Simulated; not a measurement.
Input, command and steps of a relaxation.

```yaml
crystal:
  lattice:
    - [0.0, 4.3443264512, 4.9865721149]
    - [2.7420034484, 0.0, 4.9865721149]
    - [2.7420034484, 4.3443264512, 0.0]
  atoms:
    - { symbol: Mg, position: [0.75, 0.75, 0.75] }
    - { symbol: Mg, position: [0.5, 0.5, 0.5] }
    - { symbol: Al, position: [0.0745, 0.4255, 0.0745] }
    - { symbol: Al, position: [0.4255, 0.0745, 0.4255] }
    - { symbol: Al, position: [0.1755, 0.8245, 0.1755] }
    - { symbol: Al, position: [0.8245, 0.1755, 0.8245] }
    - { symbol: C, position: [0.1207, 0.1207, 0.3793] }
    - { symbol: C, position: [0.3793, 0.3793, 0.1207] }
    - { symbol: C, position: [0.1293, 0.1293, 0.8707] }
    - { symbol: C, position: [0.8707, 0.8707, 0.1293] }
basis:
  ecutwfc: 420
kpoints:
  mp_grid: { grid: [4, 4, 4] }
hamiltonian:
  xc: pbe
scf:
  occupations: { method: gaussian, width: 0.1 }
  lower_state_search: "off"
output:
  forces: true
  stress: true
  eigenvalues: true
relax:
  adjacent_minimum: "off"
  f_tol: 0.04
  max_steps: 70
  cell: { stress_tol: 0.4 }
```

```bash
dft run input.yaml --threads 1 --pin off --max-ram 2560MiB --backend cpu --events-out ev --progress --plain --runs-dir out
```

Level of theory: DFT PBE, scalar-relativistic, plane waves, PAW.

Of 15 frames 10 are shown, positions in Å and forces in eV/Å; the SCF threshold varies from step to step. Steps run on the plane waves of an earlier cell, with a Pulay correction in the pressure. The basis is chosen afresh for the last frame, the zero of the energies, and at times for earlier ones too; energy and pressure can step there, also at an unchanged geometry. Here that happened at step 12 (-24 meV/atom, 1.6 GPa); frames between the last choice of the basis and such a step carry an error that grows, as the cell changes, to that size.

```xyz
10
Lattice="0.0000 4.3443 4.9866 2.7420 0.0000 4.9866 2.7420 4.3443 0.0000" Properties=species:S:1:pos:R:3:forces:R:3 pbc="T T T" step=1 free_energy_over_end_meV_per_atom=741.31 pressure_GPa=17.88
Mg    4.1130    6.5165    7.4799    0.0000    0.0000    0.0000
Mg    2.7420    4.3443    4.9866    0.0000    0.0000    0.0000
Al    1.3710    0.6473    2.4933    0.0000    1.2169    0.0000
Al    1.3710    3.6970    2.4933    0.0000   -1.2169    0.0000
Al    2.7420    1.5249    4.9866    0.0000   -1.2169    0.0000
Al    2.7420    7.1638    4.9866    0.0000    1.2169    0.0000
C     1.3710    2.1722    1.2038    0.0000    0.0000   -1.7866
C     1.3710    2.1722    3.7828    0.0000    0.0000    1.7866
C     2.7420    4.3443    1.2895    0.0000    0.0000    1.7866
C     2.7420    4.3443    8.6836    0.0000    0.0000   -1.7866
10
Lattice="0.0000 4.7516 5.1089 2.8656 0.0000 5.1089 2.8656 4.7516 0.0000" Properties=species:S:1:pos:R:3:forces:R:3 pbc="T T T" step=3 free_energy_over_end_meV_per_atom=405.00 pressure_GPa=-4.96
Mg    4.2984    7.1275    7.6634    0.0000    0.0000    0.0000
Mg    2.8656    4.7516    5.1089    0.0000    0.0000    0.0000
Al    1.4328    1.0730    2.5545    0.0000   -0.4964    0.0000
Al    1.4328    3.6786    2.5545    0.0000    0.4964    0.0000
Al    2.8656    1.3028    5.1089    0.0000    0.4964    0.0000
Al    2.8656    8.2005    5.1089    0.0000   -0.4964    0.0000
C     1.4328    2.3758    0.9355    0.0000    0.0000   -0.8415
C     1.4328    2.3758    4.1734    0.0000    0.0000    0.8415
C     2.8656    4.7516    1.6189    0.0000    0.0000    0.8415
C     2.8656    4.7516    8.5989    0.0000    0.0000   -0.8415
10
Lattice="0.0000 4.7656 4.8644 2.9409 0.0000 4.8644 2.9409 4.7656 0.0000" Properties=species:S:1:pos:R:3:forces:R:3 pbc="T T T" step=4 free_energy_over_end_meV_per_atom=343.84 pressure_GPa=-4.59
Mg    4.4113    7.1484    7.2965    0.0000    0.0000    0.0000
Mg    2.9409    4.7656    4.8644    0.0000    0.0000    0.0000
Al    1.4704    1.1014    2.4322    0.0000   -0.6180    0.0000
Al    1.4704    3.6643    2.4322    0.0000    0.6180    0.0000
Al    2.9409    1.2814    4.8644    0.0000    0.6180    0.0000
Al    2.9409    8.2498    4.8644    0.0000   -0.6180    0.0000
C     1.4704    2.3828    0.7898    0.0000    0.0000   -0.6174
C     1.4704    2.3828    4.0745    0.0000    0.0000    0.6174
C     2.9409    4.7656    1.6424    0.0000    0.0000    0.6174
C     2.9409    4.7656    8.0863    0.0000    0.0000   -0.6174
10
Lattice="0.0000 4.6185 4.3784 3.1401 0.0000 4.3784 3.1401 4.6185 0.0000" Properties=species:S:1:pos:R:3:forces:R:3 pbc="T T T" step=6 free_energy_over_end_meV_per_atom=182.83 pressure_GPa=-0.74
Mg    4.7102    6.9277    6.5676    0.0000    0.0000    0.0000
Mg    3.1401    4.6185    4.3784    0.0000    0.0000    0.0000
Al    1.5701    1.0378    2.1892    0.0000   -0.2689    0.0000
Al    1.5701    3.5807    2.1892    0.0000    0.2689    0.0000
Al    3.1401    1.2715    4.3784    0.0000    0.2689    0.0000
Al    3.1401    7.9655    4.3784    0.0000   -0.2689    0.0000
C     1.5701    2.3092    0.5532    0.0000    0.0000   -0.7234
C     1.5701    2.3092    3.8251    0.0000    0.0000    0.7234
C     3.1401    4.6185    1.6360    0.0000    0.0000    0.7234
C     3.1401    4.6185    7.1208    0.0000    0.0000   -0.7234
10
Lattice="0.0000 4.5488 4.1353 3.2640 0.0000 4.1353 3.2640 4.5488 0.0000" Properties=species:S:1:pos:R:3:forces:R:3 pbc="T T T" step=7 free_energy_over_end_meV_per_atom=93.89 pressure_GPa=0.60
Mg    4.8961    6.8232    6.2029    0.0000    0.0000    0.0000
Mg    3.2640    4.5488    4.1353    0.0000    0.0000    0.0000
Al    1.6320    1.0146    2.0676    0.0000   -0.4699    0.0000
Al    1.6320    3.5342    2.0676    0.0000    0.4699    0.0000
Al    3.2640    1.2598    4.1353    0.0000    0.4699    0.0000
Al    3.2640    7.8378    4.1353    0.0000   -0.4699    0.0000
C     1.6320    2.2744    0.4419    0.0000    0.0000   -0.8401
C     1.6320    2.2744    3.6934    0.0000    0.0000    0.8401
C     3.2640    4.5488    1.6257    0.0000    0.0000    0.8401
C     3.2640    4.5488    6.6448    0.0000    0.0000   -0.8401
10
Lattice="0.0000 4.3494 3.9461 3.4925 0.0000 3.9461 3.4925 4.3494 0.0000" Properties=species:S:1:pos:R:3:forces:R:3 pbc="T T T" step=9 free_energy_over_end_meV_per_atom=27.56 pressure_GPa=-0.88
Mg    5.2388    6.5241    5.9191    0.0000    0.0000    0.0000
Mg    3.4925    4.3494    3.9461    0.0000    0.0000    0.0000
Al    1.7463    0.9108    1.9730    0.0000   -0.1345    0.0000
Al    1.7463    3.4385    1.9730    0.0000    0.1345    0.0000
Al    3.4925    1.2639    3.9461    0.0000    0.1345    0.0000
Al    3.4925    7.4349    3.9461    0.0000   -0.1345    0.0000
C     1.7463    2.1747    0.2954    0.0000    0.0000    0.1640
C     1.7463    2.1747    3.6507    0.0000    0.0000   -0.1640
C     3.4925    4.3494    1.6777    0.0000    0.0000   -0.1640
C     3.4925    4.3494    6.2145    0.0000    0.0000    0.1640
10
Lattice="0.0000 4.4058 3.9128 3.4697 0.0000 3.9128 3.4697 4.4058 0.0000" Properties=species:S:1:pos:R:3:forces:R:3 pbc="T T T" step=10 free_energy_over_end_meV_per_atom=25.68 pressure_GPa=0.16
Mg    5.2046    6.6087    5.8692    0.0000    0.0000    0.0000
Mg    3.4697    4.4058    3.9128    0.0000    0.0000    0.0000
Al    1.7349    0.9228    1.9564    0.0000    0.0045    0.0000
Al    1.7349    3.4831    1.9564    0.0000   -0.0045    0.0000
Al    3.4697    1.2801    3.9128    0.0000   -0.0045    0.0000
Al    3.4697    7.5315    3.9128    0.0000    0.0045    0.0000
C     1.7349    2.2029    0.3083    0.0000    0.0000   -0.0602
C     1.7349    2.2029    3.6045    0.0000    0.0000    0.0602
C     3.4697    4.4058    1.6481    0.0000    0.0000    0.0602
C     3.4697    4.4058    6.1775    0.0000    0.0000   -0.0602
10
Lattice="0.0000 4.3976 3.9144 3.4751 0.0000 3.9144 3.4751 4.3976 0.0000" Properties=species:S:1:pos:R:3:forces:R:3 pbc="T T T" step=12 free_energy_over_end_meV_per_atom=2.05 pressure_GPa=1.55
Mg    5.2127    6.5964    5.8716    0.0000    0.0000    0.0000
Mg    3.4751    4.3976    3.9144    0.0000    0.0000    0.0000
Al    1.7376    0.9202    1.9572    0.0000    0.0397    0.0000
Al    1.7376    3.4773    1.9572    0.0000   -0.0397    0.0000
Al    3.4751    1.2786    3.9144    0.0000   -0.0397    0.0000
Al    3.4751    7.5166    3.9144    0.0000    0.0397    0.0000
C     1.7376    2.1988    0.3036    0.0000    0.0000    0.0250
C     1.7376    2.1988    3.6108    0.0000    0.0000   -0.0250
C     3.4751    4.3976    1.6536    0.0000    0.0000   -0.0250
C     3.4751    4.3976    6.1752    0.0000    0.0000    0.0250
10
Lattice="0.0000 4.4213 3.8899 3.5431 0.0000 3.8899 3.5431 4.4213 0.0000" Properties=species:S:1:pos:R:3:forces:R:3 pbc="T T T" step=13 free_energy_over_end_meV_per_atom=1.76 pressure_GPa=-0.92
Mg    5.3146    6.6320    5.8348    0.0000    0.0000    0.0000
Mg    3.5431    4.4213    3.8899    0.0000    0.0000    0.0000
Al    1.7715    0.9335    1.9449    0.0000   -0.2333    0.0000
Al    1.7715    3.4878    1.9449    0.0000    0.2333    0.0000
Al    3.5431    1.2771    3.8899    0.0000    0.2333    0.0000
Al    3.5431    7.5656    3.8899    0.0000   -0.2333    0.0000
C     1.7715    2.2107    0.3074    0.0000    0.0000   -0.1374
C     1.7715    2.2107    3.5825    0.0000    0.0000    0.1374
C     3.5431    4.4213    1.6376    0.0000    0.0000    0.1374
C     3.5431    4.4213    6.1422    0.0000    0.0000   -0.1374
10
Lattice="0.0000 4.3909 3.8976 3.5260 0.0000 3.8976 3.5260 4.3909 0.0000" Properties=species:S:1:pos:R:3:forces:R:3 pbc="T T T" step=15 free_energy_over_end_meV_per_atom=0.00 pressure_GPa=0.11
Mg    5.2890    6.5863    5.8463    0.0000    0.0000    0.0000
Mg    3.5260    4.3909    3.8976    0.0000    0.0000    0.0000
Al    1.7630    0.9147    1.9488    0.0000   -0.0194    0.0000
Al    1.7630    3.4762    1.9488    0.0000    0.0194    0.0000
Al    3.5260    1.2808    3.8976    0.0000    0.0194    0.0000
Al    3.5260    7.5010    3.8976    0.0000   -0.0194    0.0000
C     1.7630    2.1954    0.3011    0.0000    0.0000   -0.0124
C     1.7630    2.1954    3.5964    0.0000    0.0000    0.0124
C     3.5260    4.3909    1.6477    0.0000    0.0000    0.0124
C     3.5260    4.3909    6.1475    0.0000    0.0000   -0.0124
```

The start puts this composition into another compound's structure type, which needn't suit it. At the end the space group is Fddd (tolerance 0.05 Å).

Time: 62 s on 1 thread of Arm Neoverse V2 (shared host), peak memory 0.4 GiB.

The k mesh is coarse.